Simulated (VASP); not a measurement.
# In2GaAs3 (Cmmm) in VASP: a series of runs

One crystal, In2GaAs3, is run at these levels: PBE; tasks: relaxation of cell and atoms.

Everything below comes from runs of VASP 6.6.1. Logs are shortened: lines on timing, memory, paths and dates and some standing lists are left out, and cuts for length are marked.

## 1. The structure

It takes space group Cmmm (No. 65, orthorhombic). The conventional cell has a = 4.388 Å, b = 14.738 Å, c = 4.541 Å, α = 90.00°, β = 90.00°, γ = 90.00°. In (site symmetry m2m) has 6 As at 2.86 to 3.28 Å and 2 Ga at 2.92 Å as nearest neighbours. Around Ga (site symmetry mmm) lie 4 In at 2.92 Å and 4 As at 3.16 Å. As (site symmetry mmm) is surrounded by 4 In at 2.86 Å and 4 Ga at 3.16 Å. As (site symmetry m2m) is surrounded by 2 As at 2.91 Å and 4 In at 3.28 Å.

The cell was built by a generator and needn't be a form met in nature.

## 2. Relaxation of cell and atoms, PBE

The input, INCAR:

```
SYSTEM = In2GaAs3
ALGO     = Fast           ! electronic algorithm
EDIFF    = 1E-4           ! SCF threshold, eV
EDIFFG   = -0.08          ! ionic threshold
ENCUT    = 520            ! plane-wave cutoff, eV
GGA      = PE             ! functional
IBRION   = 2              ! ionic algorithm
ISIF     = 3              ! what is computed and relaxed
ISMEAR   = 0              ! smearing method
LASPH    = .True.         ! aspherical terms in the spheres
LCHARG   = .False.        ! write CHGCAR
LREAL    = .False.        ! projectors in reciprocal space
LWAVE    = .False.        ! write WAVECAR
NELM     = 60             ! most SCF steps
NSW      = 24             ! ionic steps
PREC     = Normal         ! precision mode
SIGMA    = 0.15           ! smearing width, eV
```

The input, KPOINTS:

```
k-points
0
Gamma
  3 3 3
  0 0 0
```

The input, POSCAR:

```
In2GaAs3
1.0
    2.1940238300     -7.3690583600      0.0000000000
    2.1940238300      7.3690583600      0.0000000000
    0.0000000000      0.0000000000      4.5406757200
In Ga As
2 1 3
Direct
    0.1250000000      0.8750000000      0.5000000000
    0.8750000000      0.1250000000      0.5000000000
    0.0000000000      0.0000000000      0.0000000000
    0.5000000000      0.5000000000      0.5000000000
    0.3150000000      0.6850000000      0.0000000000
    0.6850000000      0.3150000000      0.0000000000
```

Potentials or basis: VASP PAW PBE potentials, release 64 (In_d, Ga_d, As).

Started as:

```bash
$ cat potpaw_PBE.64/In_d/POTCAR potpaw_PBE.64/Ga_d/POTCAR potpaw_PBE.64/As/POTCAR > POTCAR
$ mpirun -np 1 vasp_std > vasp.out
```

OUTCAR:

```text
SYSTEM = In2GaAs3
   EDIFF = 1E-4
   EDIFFG = -0.08
   ENCUT = 520
   GGA = PE
   IBRION = 2
   ISIF = 3
   ISMEAR = 0
   LASPH = .True.
   LREAL = .False.
   NELM = 60
   NSW = 24
   PREC = Normal

 ion  position               nearest neighbor table
   1  0.125  0.875  0.500-   4 2.86   4 2.86   3 2.92   3 2.92   6 3.28   6 3.28   6 3.28   6 3.28
                             2 3.68
   2  0.875  0.125  0.500-   4 2.86   4 2.86   3 2.92   3 2.92   5 3.28   5 3.28   5 3.28   5 3.28
                             1 3.68
   3  0.000  0.000  0.000-   1 2.92   2 2.92   1 2.92   2 2.92
   4  0.500  0.500  0.500-   1 2.86   2 2.86   1 2.86   2 2.86
   5  0.315  0.685  0.000-   6 2.91   6 2.91   2 3.28   2 3.28   2 3.28   2 3.28
   6  0.685  0.315  0.000-   5 2.91   5 2.91   1 3.28   1 3.28   1 3.28   1 3.28

  LATTYP: Found a base centered orthorhombic cell.
 ALAT       =     4.3880476600
 B/A-ratio  =     3.3586956802
 C/A-ratio  =     1.0347826806

  Lattice vectors:

 A1 = (   2.1940238300,  -7.3690583600,   0.0000000000)
 A2 = (   2.1940238300,   7.3690583600,   0.0000000000)
 A3 = (   0.0000000000,   0.0000000000,   4.5406757200)

Analysis of symmetry for initial positions (statically):
=====================================================================
 Subroutine PRICEL returns:
 Original cell was already a primitive cell.

 Routine SETGRP: Setting up the symmetry group for a
 base centered orthorhombic supercell.

 Subroutine GETGRP returns: Found  8 space group operations
 (whereof  8 operations were pure point group operations)
 out of a pool of  8 trial point group operations.

The static configuration has the point symmetry D_2h.

Analysis of symmetry for dynamics (positions and initial velocities):
=====================================================================
 Subroutine PRICEL returns:
 Original cell was already a primitive cell.

 Routine SETGRP: Setting up the symmetry group for a
 base centered orthorhombic supercell.

 Subroutine GETGRP returns: Found  8 space group operations
 (whereof  8 operations were pure point group operations)
 out of a pool of  8 trial point group operations.

The dynamic configuration has the point symmetry D_2h.

 Subroutine INISYM returns: Found  8 space group operations
 (whereof  8 operations are pure point group operations),
 and found     1 'primitive' translations

----------------------------------------------------------------------------------------

                                     Primitive cell

[... 102 lines left out ...]
  volume/ion in A,a.u.               =      24.47       165.14
  Fermi-wavevector in a.u.,A,eV,Ry     =   1.172928  2.216513 18.718363  1.375761
  Thomas-Fermi vector in A             =   2.309349
   LORBIT       =      0    0 simple, 1 ext, 2 COOP (PROOUT), +10 PAW based schemes
   GGA     = PE    functional components
   LHFCALC =     F    Hartree Fock is set to
   AEXX    =    0.0000 exact exchange contribution
   IVDW    =     0    specifies the selected vdW correction
   LEPSILON=     F    determine dielectric tensor
   LRPA    =     F    only Hartree local field effects (RPA)
 conjugate gradient relaxation of ions
 non-spin polarized calculation
 RMM-DIIS sequential band-by-band and
 Gauss-broadening in eV      SIGMA  =   0.15
  energy-cutoff  :      520.00
  volume of cell :      146.83
 maximum number of plane-waves:      3963
   NGX = 29   NGY = 29   NGZ = 17

--------------------------------------- Ionic step        1  -------------------------------------------

 number of electron      54.0000016 magnetization

 Free energy of the ion-electron system (eV)
  ---------------------------------------------------
  ext. energy  EPLUGINS =         0.00000000
  ---------------------------------------------------
  free energy    TOTEN  =       -20.28457245 eV

  energy without entropy =      -20.22418534  energy(sigma->0) =      -20.25437889

------------------------ aborting loop because EDIFF is reached ----------------------------------------

  FORCE on cell =-STRESS in cart. coord.  units (eV):
  Direction    XX          YY          ZZ          XY          YZ          ZX
  --------------------------------------------------------------------------------------
  -------------------------------------------------------------------------------------
  Total       -6.2094204      1.9805618     -0.3705821      0.0000000      0.0000000      0.0000000
  in kB      -67.7575712     21.6120102     -4.0438141      0.0000000      0.0000000      0.0000000
  external PRESSURE =     -16.7297917 kB  Pullay stress =       0.0000000 kB
[... 101 lines left out ...]
  FREE ENERGIE OF THE ION-ELECTRON SYSTEM (eV)
  ---------------------------------------------------
  free  energy   TOTEN  =       -21.1053042000 eV

  energy  without entropy=      -21.0579511243  energy(sigma->0) =      -21.08162766

[... ionic steps 4 to 21 ...]

--------------------------------------- Ionic step       22  -------------------------------------------

 number of electron      53.9999965 magnetization

------------------------ aborting loop because EDIFF is reached ----------------------------------------
[... 35 lines left out ...]
--------------------------------------- Ionic step       23  -------------------------------------------

 number of electron      53.9999931 magnetization

 E-fermi :   5.3727     XC(G=0): -10.0076

 val. band max:        5.3005680698   @ k =   0.0000   0.0000   0.0000
 cond. band min:       5.4625123652   @ k =  -0.3333   0.3333   0.0000
 fundamental gap:      0.1619442954
 Fermi energy:         5.3726699424

 k-point     1 :       0.0000    0.0000    0.0000
  band No.  band energies     occupation
      1      -9.3191      2.00000
      2      -9.2888      2.00000
      3      -9.2143      2.00000
      4      -9.1805      2.00000
      5      -9.1515      2.00000
      6      -8.9740      2.00000
[... 308 lines left out ...]
--------------------------------------- Ionic step       24  -------------------------------------------

 number of electron      53.9999941 magnetization

 Free energy of the ion-electron system (eV)
  ---------------------------------------------------
  ext. energy  EPLUGINS =         0.00000000
  ---------------------------------------------------
  free energy    TOTEN  =       -21.72447216 eV

  energy without entropy =      -21.71213315  energy(sigma->0) =      -21.71830266

 E-fermi :   5.3395     XC(G=0):  -9.9935

 val. band max:        5.2633248963   @ k =   0.0000   0.0000   0.0000
 cond. band min:       5.4277934310   @ k =  -0.3333   0.3333   0.0000
 fundamental gap:      0.1644685347
 Fermi energy:         5.3395279174

 k-point     1 :       0.0000    0.0000    0.0000
  band No.  band energies     occupation
      1      -9.3561      2.00000
      2      -9.3271      2.00000
      3      -9.2510      2.00000
      4      -9.2175      2.00000
      5      -9.1892      2.00000
      6      -9.0112      2.00000
[... 302 lines left out ...]
  FREE ENERGIE OF THE ION-ELECTRON SYSTEM (eV)
  ---------------------------------------------------
  free  energy   TOTEN  =       -21.7244721597 eV

  energy  without entropy=      -21.7121331516  energy(sigma->0) =      -21.71830266

 reached required accuracy - stopping structural energy minimisation
```

OSZICAR:

```text
N       E                     dE             d eps       ncg     rms          rms(c)
DAV:   1     0.459642109912E+03    0.45964E+03   -0.25035E+04   520   0.207E+03
DAV:   2     0.342028793327E+02   -0.42544E+03   -0.41954E+03   552   0.503E+02
DAV:   3    -0.180526865346E+02   -0.52256E+02   -0.51702E+02   632   0.175E+02
[... 224 lines left out ...]
DAV:   1    -0.217282494304E+02   -0.42198E-02   -0.15923E-01   696   0.455E+00    0.468E-01
RMM:   2    -0.217248930429E+02    0.33564E-02   -0.11540E-02   591   0.110E+00    0.207E-01
RMM:   3    -0.217243903980E+02    0.50264E-03   -0.34447E-03   564   0.519E-01    0.305E-02
RMM:   4    -0.217244559719E+02   -0.65574E-04   -0.11843E-03   450   0.252E-01    0.413E-02
RMM:   5    -0.217244721597E+02   -0.16188E-04   -0.19518E-04   296   0.145E-01
  24 F= -.21724472E+02 E0= -.21718303E+02  d E =-.221166E-02
```

CONTCAR:

```text
In2GaAs3
   1.00000000000000
     1.9553895258136995   -9.2342001805391138    0.0000000000000000
     1.9553895258136995    9.2342001805391138    0.0000000000000000
     0.0000000000000000    0.0000000000000000    3.9352868537995396
  In              Ga              As
     2     1     3
Direct
     0.1317250765096920    0.8682749234903080    0.5000000000000000
     0.8682749234903080    0.1317250765096920    0.5000000000000000
     0.0000000000000000    0.0000000000000000    0.0000000000000000
     0.5000000000000000    0.5000000000000000    0.5000000000000000
     0.2921153454772592    0.7078846545227411    0.0000000000000000
     0.7078846545227411    0.2921153454772592    0.0000000000000000

  0.00000000E+00  0.00000000E+00  0.00000000E+00
  0.00000000E+00  0.00000000E+00  0.00000000E+00
  0.00000000E+00  0.00000000E+00  0.00000000E+00
  0.00000000E+00  0.00000000E+00  0.00000000E+00
  0.00000000E+00  0.00000000E+00  0.00000000E+00
  0.00000000E+00  0.00000000E+00  0.00000000E+00
```

It took 10 min on 1 thread of Intel Xeon Platinum 8488C (Sapphire Rapids), shared host; peak memory 0.28 GiB.

What came out:

* Free energy: -21.7245 eV
* Relaxed volume: 23.69 Å³/atom
* Relaxed cell: a = 9.439 Å, b = 9.439 Å, c = 3.935 Å, α = 90.00°, β = 90.00°, γ = 156.09°
* Space group after relaxing (to 0.05 Å): Cmmm (No. 65)
* Energy gained by relaxing: 240.0 meV/atom
* Ionic steps: 24
* Pressure after relaxing: -0.2 GPa
* Largest force after relaxing: 0.036 eV/Å
* Band gap on the k mesh: none (metal or under the smearing width)

Forces in eV/Å, atoms in the order of the input:
```
In   0.000  0.036  0.000
In   0.000 -0.036  0.000
Ga   0.000  0.000  0.000
As   0.000  0.000  0.000
As   0.000 -0.009  0.000
As   0.000  0.009  0.000
```

The path:
```
step  energy change (eV)  largest force (eV/Å)  pressure (GPa)  volume (Å³)
   1              0.0000                1.3310           -1.67       146.83
   2             -0.5638                1.1048           -0.50       141.29
   3             -0.8207                0.6771            1.31       136.58
   4             -0.5154                1.6683            7.59       126.73
   5             -0.8746                0.5759            3.30       134.11
   6             -1.0681                0.3794           -0.54       142.64
   7             -1.0731                0.3699           -1.24       144.15
   8             -1.2001                0.2503           -0.74       142.55
   9             -1.2684                0.8541            1.99       137.36
  10             -1.3111                0.4574            1.30       139.76
  11             -1.3558                0.3459           -0.48       143.39
  12             -1.3563                0.4530           -0.64       142.96
  13             -1.3938                0.2474           -0.44       141.87
  14             -1.4074                0.1994            0.43       140.29
  15             -1.4076                0.3080            0.39       140.63
  16             -1.4274                0.1149           -0.28       142.00
  17             -1.4326                0.0825           -0.65       142.60
  18             -1.4345                0.2166            2.07       140.19
  19             -1.4377                0.1539            0.10       141.13
  20             -1.4376                0.1118            0.55       141.03
  21             -1.4377                0.1290            0.45       141.09
  22             -1.4379                0.0841           -1.99       143.19
  23             -1.4395                0.1529            0.68       141.65
  24             -1.4399                0.0361           -0.25       142.11
```

Final structure:
```cif
data_structure
_symmetry_space_group_name_H-M 'P 1'
_symmetry_Int_Tables_number 1
_cell_length_a 9.4390
_cell_length_b 9.4390
_cell_length_c 3.9353
_cell_angle_alpha 90.000
_cell_angle_beta 90.000
_cell_angle_gamma 156.088
_cell_volume 142.11
loop_
_atom_site_label
_atom_site_type_symbol
_atom_site_fract_x
_atom_site_fract_y
_atom_site_fract_z
_atom_site_occupancy
In1 In 0.13173 0.86828 0.50000 1
In2 In 0.86828 0.13173 0.50000 1
Ga1 Ga 0.00000 0.00000 0.00000 1
As1 As 0.50000 0.50000 0.50000 1
As2 As 0.29212 0.70788 0.00000 1
As3 As 0.70788 0.29212 0.00000 1
```

Caveat: the k mesh is coarse (spacing up to 0.50 Å⁻¹), so the values aren't converged; the relaxation stopped at a loose force limit of 0.08 eV/Å, so its end isn't a converged minimum.

(Part 1 of 2 ends here.)
